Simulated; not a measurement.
**LuAg in the CsCl-type structure**

Computed with an electronic-structure code (plane waves, PAW, 500 eV cutoff): r²SCAN, scalar-relativistic, no spin polarisation, 10×10×10 k-mesh, Gaussian smearing of 0.05 eV; PAW files: the program's generated set soft_2.

```
Lu Ag
1.0
     3.53650    0.00000    0.00000
     0.00000    3.53650    0.00000
     0.00000    0.00000    3.53650
Lu Ag
1 1
Direct
  0.00000 0.00000 0.00000
  0.50000 0.50000 0.50000
```

This is a trial structure made by placing the elements on a prototype's sites, so it needn't be the stable form.

Cell and atoms are those of this level's equilibrium.

Path: Γ–X–M–Γ–R–X | R–M, with Γ = (0.000, 0.000, 0.000), X = (0.000, 0.500, 0.000), M = (0.500, 0.500, 0.000), R = (0.500, 0.500, 0.500) in reciprocal vectors of the calculation's cell.

**Question.** Is it a metal or an insulator, and if it has a gap, where are the band edges on this path?

**Answer.** A metal: bands cross the Fermi level.

Levels between -6 and 6 eV from the Fermi level at the path's named points:
```tsv
point	below E_F (eV)	above E_F (eV)
Γ	-5.49 -5.49 -5.49 -5.48 -5.48 -5.48 -5.46 -5.08 -5.08 -5.08	1.04 1.04 5.24 5.24 5.24
X	-5.92 -5.64 -5.64 -5.61 -5.59 -5.53 -5.46 -5.46 -5.24 -5.06 -5.06 -4.81 -3.97 -2.75	0.59 2.06 2.06 4.93
M	-5.87 -5.51 -5.51 -5.48 -5.48 -5.48 -5.47 -5.47 -5.45 -5.45 -4.58 -2.27	0.02 0.02 1.11 4.08 4.08
R	-5.62 -5.62 -5.62 -5.51 -5.49 -5.49 -5.49 -5.46 -5.46 -5.46 -4.56 -4.56 -1.47 -1.47 -1.47	2.85
```

These numbers lack spin–orbit coupling.

Timing: the r2SCAN single point behind this (2 atoms in its input) needed 21 s on 2 threads of Arm Neoverse V1, with a peak memory of 0.48 GiB. Launch command: `dft run input.yaml --threads 2 --pin off --max-ram 2662MiB --backend cpu --events-out ev --progress --plain --runs-dir out`. The host was shared, and the program was a development build.
